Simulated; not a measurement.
Level of theory: DFT PBE, scalar-relativistic, plane waves, PAW. Settings: cutoff 420 eV, Γ-centred meshes spaced at most about 0.3 Å⁻¹, and about 0.25 Å⁻¹ or finer for metals (2π included), Gaussian smearing. No spin polarisation.

These are static total energies at zero pressure.

**Question.** Which of these relaxed structures of Y₃B₂ is the lowest in energy?
1. Space group R-3c (No. 167), trigonal, a = 6.486 Å, c = 18.594 Å. Around Y lie 4 B at 2.59–2.70 Å; B has 6 Y at 2.59–2.70 Å.
2. Space group R-3m (No. 166), trigonal, a = 3.672 Å, c = 29.594 Å. Y on a site of symmetry -3m is surrounded by 6 B at 2.73 Å; around Y on a site of symmetry 3m lie 3 B at 2.54 Å; B has 3 Y at 2.54 Å and 3 Y at 2.73 Å.
3. Space group P-62m (No. 189), hexagonal, a = 6.567 Å, c = 3.173 Å. Around Y lie 2 B at 2.59 Å; B is surrounded by 2 B at 1.58–1.59 Å and 3 Y at 2.59 Å.

**Answer.** 1. The next of these, cell 2, lies 104 meV/atom higher. Forms: cell 1 anti-corundum type, R-3c; cell 2 anti-tetradymite type, R-3m; cell 3 P-62m. Counting B atoms around Y (those within 1.25 times the shortest such distance or 1.15 times the sum of covalent radii; a slash parts the counts of unlike sites): cell 1 has Y 4; cell 2 has Y 3/6; cell 3 has Y 2. Cell 3 holds B–B chains (shortest 1.58 Å) (bonds between like non-metal atoms; other contacts aren't counted). All come from invented guesses.

Cells relaxed within their symmetry can be saddle points. Some structure types and database cells were kept out of the candidates from the start, so a known form may be missing.
